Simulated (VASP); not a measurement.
# CaS in VASP: one cell, several levels of theory, part 2 of 2

The system is CaS in the CsCl-type structure, a generated structure that needn't be the ground state.

VASP 6.6.1, plane waves, PAW. The steps go on from the part before.

## 3. Single point with r2SCAN

Contents of INCAR:

```
ENCUT = 520.000000
SIGMA = 0.010000
EDIFF = 1.00e-07
ALGO = Normal
METAGGA = R2SCAN
PREC = Accurate
IBRION = -1
ISIF = 2
ISMEAR = 0
NBANDS = 15
NELM = 120
NSW = 0
LASPH = .TRUE.
LCHARG = .FALSE.
LWAVE = .FALSE.
LREAL = .FALSE.
```

Contents of KPOINTS:

```
KPOINTS created by Atomic Simulation Environment
0
Gamma
8 8 8
0 0 0
```

Contents of KPOINTS_OPT:

```
special points
5
Reciprocal
0.0000000000 0.0000000000 0.0000000000 1
0.0000000000 0.5000000000 0.0000000000 1
0.5000000000 0.5000000000 0.0000000000 1
0.5000000000 0.5000000000 0.5000000000 1
0.0000000000 0.5000000000 0.5000000000 1
```

Contents of POSCAR:

```
Ca S
 1.0000000000000000
     3.3423107234999998    0.0000000000000000    0.0000000000000000
     0.0000000000000000    3.3423107234999998    0.0000000000000000
     0.0000000000000000    0.0000000000000000    3.3423107234999998
 Ca  S
   1   1
Cartesian
  0.0000000000000000  0.0000000000000000  0.0000000000000000
  1.6711553617499997  1.6711553617499997  1.6711553617499997
```

On the command line:

```bash
$ mpirun -np 1 vasp_std
```

Printed to the terminal (iteration lines stand in OSZICAR):

```text
POSCAR found type information on POSCAR CaS
 POSCAR found :  2 types and       2 ions
 -----------------------------------------------------------------------------
|                                                                             |
|                                                                             |
|     You enforced a specific xc type in the INCAR file but a different       |
|     I HOPE YOU KNOW WHAT YOU ARE DOING!                                     |
|                                                                             |
 -----------------------------------------------------------------------------

 LDA part: xc-table for (None), standard interpolation
 POSCAR, INCAR and KPOINTS ok, starting setup
 FFT: planning ... GRIDC
 FFT: planning ... GRID_SOFT
 FFT: planning ... GRID
 WAVECAR not read
 entering main loop
 Start KPOINTS_OPT (optional k-point list driver)
k-point batch [1-5\5]
```

OSZICAR:

```text
N       E                     dE             d eps       ncg     rms          rms(c)
DAV:   1     0.104283601528E+03    0.10428E+03   -0.79193E+03  1050   0.105E+03
DAV:   2    -0.177811087156E+02   -0.12206E+03   -0.11485E+03  1274   0.273E+02
DAV:   3    -0.221188595095E+02   -0.43378E+01   -0.42818E+01  1374   0.498E+01
DAV:   4    -0.222966484309E+02   -0.17779E+00   -0.17762E+00  1494   0.878E+00
DAV:   5    -0.222981289629E+02   -0.14805E-02   -0.14805E-02  1381   0.772E-01    0.587E+00
DAV:   6    -0.190296814215E+02    0.32684E+01   -0.14474E+00  1502   0.113E+01    0.509E+00
DAV:   7    -0.190263215980E+02    0.33598E-02   -0.31003E-01  1274   0.382E+00    0.136E+00
DAV:   8    -0.190150186201E+02    0.11303E-01   -0.52569E-02  1267   0.175E+00    0.114E+00
DAV:   9    -0.190135187934E+02    0.14998E-02   -0.60242E-03  1267   0.817E-01    0.287E-01
DAV:  10    -0.190135475007E+02   -0.28707E-04   -0.28820E-04  1307   0.153E-01    0.479E-02
DAV:  11    -0.190135679754E+02   -0.20475E-04   -0.14769E-04  1225   0.709E-02    0.170E-02
DAV:  12    -0.190135580189E+02    0.99565E-05   -0.24582E-05  1302   0.369E-02    0.708E-03
DAV:  13    -0.190135584881E+02   -0.46914E-06   -0.13911E-06  1227   0.101E-02    0.212E-03
DAV:  14    -0.190135584661E+02    0.21957E-07   -0.38217E-08   765   0.158E-03
   1 F= -.19013558E+02 E0= -.19013558E+02  d E =-.212226E-17
       N       E                     dE             ncg
DAV:   1     0.657258861255E+03   -0.26065E+04      150
DAV:   2     0.753103508462E+02   -0.58195E+03      192
DAV:   3     0.559931292684E+02   -0.19317E+02      192
DAV:   4     0.548282115934E+02   -0.11649E+01      233
DAV:   5     0.548146387867E+02   -0.13573E-01      199
DAV:   6     0.548140822610E+02   -0.55653E-03      210
DAV:   7     0.548140779544E+02   -0.43066E-05      193
DAV:   8     0.548140778464E+02   -0.10797E-06      154
DAV:   9     0.548140778443E+02   -0.20925E-08      117
```

Parts of OUTCAR:

```text
k-points           NKPTS =     35   k-points in BZ     NKDIM =     35   number of bands    NBANDS=     15

   NELECT =      16.0000    total number of electrons

   dimension x,y,z NGX =    28 NGY =   28 NGZ =   28
   dimension x,y,z NGXF=    56 NGYF=   56 NGZF=   56

  energy-cutoff  :      520.00
  volume of cell :       37.34
      direct lattice vectors                 reciprocal lattice vectors
     3.342310723  0.000000000  0.000000000     0.299194205  0.000000000  0.000000000
     0.000000000  3.342310723  0.000000000     0.000000000  0.299194205  0.000000000
     0.000000000  0.000000000  3.342310723     0.000000000  0.000000000  0.299194205

 k-points in reciprocal lattice and weights: KPOINTS created by Atomic Simulation Env
   0.00000000  0.00000000  0.00000000       0.002
   0.12500000  0.00000000  0.00000000       0.012
   0.25000000  0.00000000  0.00000000       0.012
   0.37500000  0.00000000  0.00000000       0.012
   0.50000000  0.00000000  0.00000000       0.006
   0.12500000  0.12500000  0.00000000       0.023
   0.25000000  0.12500000  0.00000000       0.047
   0.37500000  0.12500000  0.00000000       0.047
[... 27 more k-points ...]

 E-fermi :   5.6751

 k-point     1 :       0.0000    0.0000    0.0000
  band No.  band energies     occupation
      1     -36.5700      2.00000
      2     -16.5791      2.00000
      3     -16.5791      2.00000
      4     -16.5791      2.00000
      5      -8.1255      2.00000
      6       4.7831      2.00000
      7       4.7831      2.00000
      8       4.7831      2.00000
      9       7.1297      0.00000
     10       7.1297      0.00000
     11      10.7003      0.00000
     12      11.4860      0.00000
     13      11.4860      0.00000
     14      11.4860      0.00000
     15      16.4902      0.00000

 k-point     2 :       0.1250    0.0000    0.0000
  band No.  band energies     occupation
      1     -36.5647      2.00000
      2     -16.6460      2.00000
      3     -16.5730      2.00000
      4     -16.5730      2.00000
      5      -7.9741      2.00000
      6       3.7037      2.00000
      7       4.7335      2.00000
      8       4.7335      2.00000
      9       7.2766      0.00000
     10       7.9332      0.00000
     11      11.3501      0.00000
     12      11.5498      0.00000
     13      11.5766      0.00000
     14      11.5766      0.00000
     15      15.9227      0.00000

 k-point     3 :       0.2500    0.0000    0.0000
  band No.  band energies     occupation
      1     -36.5519      2.00000
      2     -16.8030      2.00000
      3     -16.5582      2.00000
      4     -16.5582      2.00000
      5      -7.5816      2.00000
      6       2.0376      2.00000
      7       4.6116      2.00000
      8       4.6116      2.00000
      9       7.6843      0.00000
     10       9.2905      0.00000
     11      11.7117      0.00000
     12      11.8708      0.00000
     13      11.8708      0.00000
     14      12.5121      0.00000
     15      14.6611      0.00000

 k-point     4 :       0.3750    0.0000    0.0000
  band No.  band energies     occupation
      1     -36.5390      2.00000
      2     -16.9540      2.00000
      3     -16.5434      2.00000
      4     -16.5434      2.00000
      5      -7.1344      2.00000
      6       0.7374      2.00000
      7       4.4870      2.00000
      8       4.4870      2.00000
      9       8.2124      0.00000
     10      10.8734      0.00000
     11      11.8861      0.00000
     12      12.3386      0.00000
     13      12.3386      0.00000
     14      13.0973      0.00000
     15      13.4289      0.00000

 k-point     5 :       0.5000    0.0000    0.0000
  band No.  band energies     occupation
      1     -36.5336      2.00000
      2     -17.0150      2.00000
      3     -16.5373      2.00000
      4     -16.5373      2.00000
      5      -6.9255      2.00000
      6       0.2352      2.00000
      7       4.4348      2.00000
      8       4.4348      2.00000
      9       8.4953      0.00000
     10      11.9627      0.00000
     11      12.0168      0.00000
     12      12.6378      0.00000
     13      12.6378      0.00000
     14      12.8705      0.00000
     15      12.8850      0.00000

 k-point     6 :       0.1250    0.1250    0.0000
  band No.  band energies     occupation
      1     -36.5594      2.00000
      2     -16.6497      2.00000
      3     -16.6263      2.00000
      4     -16.5670      2.00000
      5      -7.8361      2.00000
      6       3.6131      2.00000
      7       3.8721      2.00000
      8       4.7143      2.00000
      9       7.6970      0.00000
     10       8.4085      0.00000
     11      11.0745      0.00000
     12      11.1998      0.00000
     13      12.0036      0.00000
     14      12.4224      0.00000
     15      15.9787      0.00000

 k-point     7 :       0.2500    0.1250    0.0000
  band No.  band energies     occupation
      1     -36.5467      2.00000
      2     -16.7924      2.00000
      3     -16.6172      2.00000
      4     -16.5526      2.00000
      5      -7.4798      2.00000
      6       2.1315      2.00000
      7       3.8525      2.00000
      8       4.6601      2.00000
      9       8.0782      0.00000
     10       9.6065      0.00000
     11      11.0786      0.00000
     12      11.1168      0.00000
     13      12.3279      0.00000
     14      13.5390      0.00000
     15      15.1291      0.00000

 k-point     8 :       0.3750    0.1250    0.0000
  band No.  band energies     occupation
      1     -36.5340      2.00000
      2     -16.9386      2.00000
      3     -16.5991      2.00000
      4     -16.5381      2.00000
      5      -7.0776      2.00000
      6       0.8987      2.00000
      7       3.9079      2.00000
      8       4.5952      2.00000
      9       8.4044      0.00000
     10      10.9601      0.00000
     11      11.2516      0.00000
     12      11.4814      0.00000
     13      12.3558      0.00000
     14      13.9222      0.00000
     15      14.2518      0.00000

 k-point     9 :       0.5000    0.1250    0.0000
  band No.  band energies     occupation
      1     -36.5287      2.00000
      2     -16.9979      2.00000
      3     -16.5914      2.00000
      4     -16.5321      2.00000
      5      -6.8917      2.00000
      6       0.4252      2.00000
      7       3.9253      2.00000
      8       4.5654      2.00000
      9       8.5542      0.00000
     10      11.4628      0.00000
     11      11.6098      0.00000
     12      11.8812      0.00000
     13      12.2126      0.00000
     14      13.6447      0.00000
     15      14.2043      0.00000

 k-point    10 :       0.2500    0.2500    0.0000
  band No.  band energies     occupation
      1     -36.5344      2.00000
      2     -16.7838      2.00000
      3     -16.7393      2.00000
      4     -16.5390      2.00000
      5      -7.2201      2.00000
      6       2.1535      2.00000
      7       2.7553      2.00000
      8       4.7747      2.00000
      9       8.4931      0.00000
     10      10.4140      0.00000
     11      10.5595      0.00000
     12      10.5658      0.00000
     13      12.2794      0.00000
     14      14.1933      0.00000
     15      16.0878      0.00000

 k-point    11 :       0.3750    0.2500    0.0000
  band No.  band energies     occupation
      1     -36.5219      2.00000
      2     -16.9015      2.00000
      3     -16.7307      2.00000
      4     -16.5254      2.00000
      5      -6.9347      2.00000
      6       1.3138      2.00000
      7       2.8182      2.00000
      8       4.8828      2.00000
      9       8.4558      0.00000
     10      10.4539      0.00000
     11      10.5868      0.00000
     12      11.4110      0.00000
     13      11.6960      0.00000
     14      13.9583      0.00000
     15      15.5514      0.00000

 k-point    12 :       0.5000    0.2500    0.0000
  band No.  band energies     occupation
      1     -36.5168      2.00000
      2     -16.9563      2.00000
      3     -16.7199      2.00000
      4     -16.5197      2.00000
      5      -6.8066      2.00000
      6       0.9270      2.00000
      7       2.9281      2.00000
      8       4.9247      2.00000
      9       8.3573      0.00000
     10      10.6186      0.00000
     11      10.7132      0.00000
     12      11.2249      0.00000
     13      11.8494      0.00000
     14      14.1455      0.00000
     15      15.0234      0.00000

[... the tables of k-points 13 to 35 left out ...]

  Total        2.3505537      2.3505537      2.3505537      0.0000000      0.0000000      0.0000000
  in kB      100.8649549    100.8649549    100.8649549      0.0000000      0.0000000      0.0000000
  external PRESSURE =     100.8649549 kB  Pullay stress =       0.0000000 kB

 POSITION                                       TOTAL-FORCE (eV/Angst)
 -----------------------------------------------------------------------------------
      0.00000      0.00000      0.00000         0.000000      0.000000      0.000000
      1.67116      1.67116      1.67116         0.000000      0.000000      0.000000
 -----------------------------------------------------------------------------------
    total drift:                               -0.000000      0.000000      0.000000

  FREE ENERGIE OF THE ION-ELECTRON SYSTEM (eV)
  ---------------------------------------------------
  free  energy   TOTEN  =       -19.0135584661 eV

  energy  without entropy=      -19.0135584661  energy(sigma->0) =      -19.01355847
```

Hardware: 1 MPI rank of Intel Xeon Platinum 8488C, shared host.

The levels at the points of KPOINTS_OPT are read from vasprun.xml.

Band energies at the special points (eV, zero at the top of v, the last band that the electrons fill by count):

```csv
point,v−1,v,c,c+1
Γ,-0.84,-0.84,1.51,1.51
X,-1.19,-1.19,2.88,6.34
M,-3.80,0.00,1.63,4.16
R,-4.34,-4.34,5.61,5.61
```

Gap with r2SCAN: 1.51 eV, valence top at M, conduction bottom at Γ. Least direct gap: 1.63 eV. Pressure: 10.09 GPa; the forces vanish within 0.01 eV/Å.

## 4. What came out

What follows sums up all 2 parts.

```
 level  gap (eV)  pressure (GPa)  unnamed: gap (eV)  unnamed: pressure (GPa)
   PBE      1.10           10.20              1.10                    9.95
r2SCAN      1.51           10.09              1.50                    9.67
```

In words: The gap spans 1.10 eV (PBE) to 1.51 eV (r2SCAN). The two programs agree on the gap within 0.02 eV, far less than the spread between functionals. Each program uses its own PAW datasets and cutoff.

Wall time of the runs with 2 atoms in the input: PBE single point, 21 s; r2SCAN single point, 59 s. They ran on one MPI rank of Intel Xeon Platinum 8488C. The times give a sense of scale, and aren't a controlled comparison. The machines were shared with other jobs.
